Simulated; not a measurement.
**Notes on Ba2CdWO6**

```
Ba O Cd W
1.0
     0.00000    4.18109    4.18109
     4.18109    0.00000    4.18109
     4.18109    4.18109    0.00000
Ba O Cd W
2 6 1 1
Cartesian
  2.0905 2.0905 2.0905
  6.2716 6.2716 6.2716
  2.0905 4.1811 4.1811
  4.1811 2.0905 4.1811
  6.2716 4.1811 4.1811
  4.1811 6.2716 4.1811
  4.1811 4.1811 2.0905
  4.1811 4.1811 6.2716
  0.0000 0.0000 0.0000
  4.1811 4.1811 4.1811
```

Method: PBEsol, no spin polarisation; PAW, plane waves to 420 eV, 5×5×5 Γ-centred mesh, fermi-dirac occupations (width 0.0231 eV), atoms fixed.

Problem. Give the Bader charges.

Solution. Bader charges in e: Ba +1.56, Cd +1.34, W +2.64, O -1.18. In the mean W gives up most and O takes most.

Problem. What is the band gap?

Solution. The gap is 1.47 eV, indirect (the least direct gap found is 1.59 eV).

Problem. Which orbitals make up the band edges?

Solution. Within 0.7 eV of the edges, the states project mainly on O p (74 %) and Cd d (18 %) below the gap and on W d (60 %) and O p (34 %) above it.

Problem. What do density and ELF say about some of the short contacts?

Solution. O–Cd at 2.09 Å: least valence density 0.60 e/Å³ and ELF 0.14 there. O–W at 2.09 Å: least valence density 0.74 e/Å³ and ELF 0.29 there. Ba–O at 2.96 Å: least valence density 0.14 e/Å³ and ELF 0.08 there, a closed-shell (ionic or weak) contact. Both are smooth PAW fields, read partly inside the augmentation spheres.

Origin: a known structure type with other elements, at an estimated volume, so it need not be a known compound. Caveats: no spin-orbit coupling, which can shift this gap by tenths of an eV; atoms or cell far from equilibrium.

The run behind this (10 atoms in its input) took 1.7 min of wall time on one thread (processor not recorded). The program was a development build.
